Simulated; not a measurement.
An input:

```yaml
crystal:
  lattice:
    - [2.8922324748, 0.0, 0.0]
    - [0.0, 2.8922324748, 0.0]
    - [0.0, 0.0, 2.8938322577]
  atoms:
    - { symbol: Cr, position: [0.0, 0.0, 0.0], spin: 1.3 }
    - { symbol: Cr, position: [0.5, 0.5, 0.5], spin: -1.3 }
hamiltonian:
  xc: revpbe
  pseudopotentials:
    kind: paw
    paw:
      Cr: "pseudopotentials/Cr.paw"
basis:
  ecutwfc: 420
  fft_grid_basis: typed
kpoints:
  mp_grid: { grid: [12, 12, 12], shift: [0, 0, 0] }
magnetization:
  spin_polarized: true
scf:
  occupations: { method: fermi_dirac, width: 0.05 }
  lower_state_search: "off"
output:
  stress: true
```

Terminal output

```
Engine: dft, aarch64-unknown-linux-gnu
Pseudopotentials: kind: paw
Pseudopotential: Cr, paw, valence charge 14, recommended cutoff 420 eV (normal) 
Functional definition: revPBE
  parameter kappa = 1.245
  parameter beta = 0.06672455060314922
  exchange = pbe_x(kappa = kappa, mu = beta*pi^2/3)
  correlation = pbe_c(beta = beta)
Crystal: 2 atoms, lattice volume = 24.207 Å³
Basis set: ecut = 420 eV, 461 PW (Γ)
Bands: 20, of which v1, the nominal top of the filled ones, is band 14 counted from 1 (13 counted from 0)
Symmetry: 16 space group operations
Space group: P4/mmm (ITA 123), of the structure as read, at distance tolerance 2.9e-5 Å
Magnetic group: BNS 123.350 (UNI 1010), of the structure as read, at distance tolerance 2.9e-5 Å
k-points: 196 of 1728
Non-local potential: Cr, projectors of the file, l = 0: 3, l = 1: 2, l = 2: 3, l = 3: 1
PAW form: soft (Blöchl's): semilocal exchange-correlation on the pseudo side does not see the compensation charge
PAW frozen core: Cr, regenerated for the run's functional, and the local potential with it (the file was generated under x = pbe(κ = 0.804, μ = 0.2195149727645171), c = pbe(β = 0.06672455060314922))
PAW one-centre angular grid: Cr, 590 points (default); XC on 64 Gauss nodes
Initial density: superposition of atomic densities (chi_scale 0.1, normalization cell)
Starting moments: Σ|m| = 2.6 μB on 2 of 2 sites
Starting magnetic order: antiferromagnet; a translation exchanges its spin sublattices: spin-degenerate at every k-point
Initial wavefunctions: pseudopotential atomic-orbital guess
Functional: x = revpbe(κ = 1.245, μ = 0.2195149727645171), c = pbe(β = 0.06672455060314922)
SCF iter   1: F=—  HF=-6765.016499 eV  |F-HF|=—  |Δ(HF+E_count)|=         —  Δρ=1.31e-1 (↑1.31e-1 ↓1.31e-1)  dr2=1.15e1  dr2_m=6.52e-1  M=0.000 μB ∫|m|=1.647 μB  β_m=0.30  ethr=3.10e-3  ⟨swp⟩=3.4  Hψ=13561  notcnv=0
SCF iter   2: F=—  HF=-6762.743816 eV  |F-HF|=—  |Δ(HF+E_count)|=    2.27e0  Δρ=6.95e-2 (↑6.95e-2 ↓6.95e-2)  dr2=3.41e0  dr2_m=1.83e-1  M=0.000 μB ∫|m|=1.819 μB  β_m=0.30  ethr=3.10e-3  ⟨swp⟩=2.0  Hψ=8881  notcnv=0  defer=139
SCF iter   3: F=—  HF=-6761.957585 eV  |F-HF|=—  |Δ(HF+E_count)|=   7.86e-1  Δρ=1.95e-2 (↑1.95e-2 ↓1.95e-2)  dr2=9.42e-2  dr2_m=9.75e-3  M=0.000 μB ∫|m|=2.137 μB  β_m=1.00  ethr=3.10e-3  ⟨swp⟩=2.3  Hψ=7686  notcnv=0  defer=136
SCF iter   4: F=—  HF=-6761.946176 eV  |F-HF|=—  |Δ(HF+E_count)|=   1.14e-2  Δρ=1.10e-2 (↑1.10e-2 ↓1.10e-2)  dr2=9.18e-2  dr2_m=5.54e-4  M=0.000 μB ∫|m|=2.182 μB  β_m=1.00  ethr=3.36e-4  ⟨swp⟩=2.6  Hψ=9214  notcnv=0  defer=24
SCF iter   5: F=—  HF=-6761.921945 eV  |F-HF|=—  |Δ(HF+E_count)|=   2.42e-2  Δρ=5.53e-3 (↑5.53e-3 ↓5.53e-3)  dr2=2.22e-3  dr2_m=6.09e-3  M=0.000 μB ∫|m|=2.285 μB  β_m=1.00  ethr=3.28e-4  ⟨swp⟩=3.0  Hψ=7795  notcnv=0  defer=24
SCF iter   6: F=—  HF=-6761.924169 eV  |F-HF|=—  |Δ(HF+E_count)|=   2.22e-3  Δρ=2.74e-3 (↑2.74e-3 ↓2.74e-3)  dr2=7.45e-4  dr2_m=1.41e-3  M=0.000 μB ∫|m|=2.340 μB  β_m=1.00  ethr=7.94e-6  ⟨swp⟩=2.3  Hψ=7107  notcnv=0  defer=14
SCF iter   7: F=—  HF=-6761.928530 eV  |F-HF|=—  |Δ(HF+E_count)|=   4.36e-3  Δρ=1.76e-3 (↑1.76e-3 ↓1.76e-3)  dr2=5.32e-6  dr2_m=6.78e-4  M=0.000 μB ∫|m|=2.379 μB  β_m=0.30  ethr=2.66e-6  ⟨swp⟩=2.0  Hψ=7831  notcnv=0  defer=10
Mixer restart at iter 7: flushing history
spin-set hold released at iteration 7 (site moments contracting): the magnetisation degrees of freedom join the quasi-Newton model from the next iteration; the mixer history was flushed
SCF iter   8: F=—  HF=-6761.931156 eV  |F-HF|=—  |Δ(HF+E_count)|=   2.63e-3  Δρ=2.37e-3 (↑2.37e-3 ↓2.37e-3)  dr2=3.02e-5  dr2_m=1.23e-3  M=0.000 μB ∫|m|=2.402 μB  β_m=0.58  ethr=1.90e-8  ⟨swp⟩=2.4  Hψ=6848  notcnv=0  defer=6
SCF iter   9: F=—  HF=-6761.935076 eV  |F-HF|=—  |Δ(HF+E_count)|=   3.92e-3  Δρ=2.89e-3 (↑2.89e-3 ↓2.89e-3)  dr2=2.05e-4  dr2_m=1.79e-3  M=0.000 μB ∫|m|=2.478 μB  β_m=0.82  ethr=1.90e-8  ⟨swp⟩=3.0  Hψ=7873  notcnv=0  defer=6
SCF iter  10: F=—  HF=-6761.936892 eV  |F-HF|=—  |Δ(HF+E_count)|=   1.82e-3  Δρ=3.48e-3 (↑3.48e-3 ↓3.48e-3)  dr2=1.68e-3  dr2_m=2.16e-3  M=0.000 μB ∫|m|=2.561 μB  β_m=0.30  ethr=1.90e-8  ⟨swp⟩=3.0  Hψ=8999  notcnv=0  defer=2
SCF iter  11: F=—  HF=-6761.937430 eV  |F-HF|=—  |Δ(HF+E_count)|=   5.39e-4  Δρ=1.39e-3 (↑1.39e-3 ↓1.39e-3)  dr2=1.12e-5  dr2_m=4.22e-4  M=0.000 μB ∫|m|=2.633 μB  β_m=0.80  ethr=1.90e-8  ⟨swp⟩=3.0  Hψ=9151  notcnv=0  defer=2
SCF iter  12: F=—  HF=-6761.938389 eV  |F-HF|=—  |Δ(HF+E_count)|=   9.59e-4  Δρ=2.21e-4 (↑2.21e-4 ↓2.21e-4)  dr2=6.88e-6  dr2_m=8.70e-6  M=0.000 μB ∫|m|=2.802 μB  β_m=0.90  ethr=1.90e-8  ⟨swp⟩=3.0  Hψ=8210  notcnv=0  defer=2
SCF iter  13: F=—  HF=-6761.938403 eV  |F-HF|=—  |Δ(HF+E_count)|=   1.41e-5  Δρ=9.78e-5 (↑9.78e-5 ↓9.78e-5)  dr2=7.00e-8  dr2_m=2.10e-6  M=0.000 μB ∫|m|=2.784 μB  β_m=0.95  ethr=3.57e-10  ⟨swp⟩=2.9  Hψ=14908  notcnv=0
iter 14 did not close the SCF: its close was put off for a magnetic moment that had not settled (scf_convergence_deferred on its scf_iter line)
SCF iter  14: F=-6761.938406 eV  HF=-6761.938406 eV  |F-HF|=1.77e-8  |Δ(HF+E_count)|=   3.41e-6  Δρ=1.22e-5 (↑1.22e-5 ↓1.22e-5)  dr2=6.15e-9  dr2_m=3.05e-8  M=0.000 μB ∫|m|=2.792 μB  β_m=0.97  ethr=2.50e-10  ⟨swp⟩=4.1  Hψ=11392  notcnv=0
SCF iter  15: F=-6761.938406 eV  HF=-6761.938406 eV  |F-HF|=4.19e-10  |Δ(HF+E_count)|=   6.64e-8  Δρ=1.24e-6 (↑1.24e-6 ↓1.24e-6)  dr2=3.20e-12  dr2_m=3.40e-10  M=0.000 μB ∫|m|=2.793 μB  ethr=2.20e-11  ⟨swp⟩=1.5  Hψ=11603  notcnv=0
SCF 1 converged in 15 iterations: F = -6761.938406 eV  dr2 = 3.20e-12
SCF converged after 15 iterations
Magnetization: 0.0000 μB (14.0000 up, 14.0000 down)
Absolute magnetization: 2.7931 μB (∫|ρ↑−ρ↓|, with the PAW one-centre terms)
Spin contamination: 0.6860 ħ² per cell (⟨S²⟩ above its minimum at these occupations)
Per-site moments (μB) at R_I (Å): [(1.3018531681608831, 1.0333985885453683), (-1.3018531681608831, 1.0333985885453683)]
Free energy (F): -6761.938406 eV
Harris-Foulkes:  -6761.938406 eV  (|F-HF|=4.19e-10)
Internal energy: -6761.934346 eV  (E = F + TS)
E sigma→0 (E₀):  -6761.936376 eV
Entropy (-TS):   -0.004060 eV (-2.030 meV/atom)
Fermi energy:    18.480587 eV
--- Per-component energies (eV) ---
  E_band       = -312.652819
  E_kinetic    = 684.981394
  E_local      = -2433.081643  (includes V_loc(G=0)·N_el)
  E_nonlocal   = 156.225340
  E_hartree    = 1057.150076
  E_xc         = -279.991670
  E_vxc        = -356.771427  (∫ρ·V_xc dr)
  E_paw        = -2396.523070  (= ΣΔE_a)
  E_vpaw       = -478.307588  (= ΣTr[D̂ρ^β])
  E_aug_tail   = 0.000851  (compensation charges beyond the density's cutoff)
  E_ewald      = -3550.622775
  E_core_change = -0.072849  (= ΣΔE_core)
  E_smearing   = -0.004060  (= −TS)
  E_closure    = 0.000000  (closes the sum)
  Σ components = -6761.938406   (vs F -6761.938406, Δ=0.00e0)
--- Stress (GPa, compression-positive) ---
        0.210329      -0.000000       0.000000
       -0.000000       0.210329      -0.000000
        0.000000      -0.000000       0.012583
  P = ⅓ Tr σ = 0.1444 GPa (1.444 kbar)
```

Cost: the revPBE equation of state behind this (2 atoms in its input) took 4.6 s of wall time on 2 threads of Arm Neoverse V2. The host was shared with other jobs. The program was a development build.
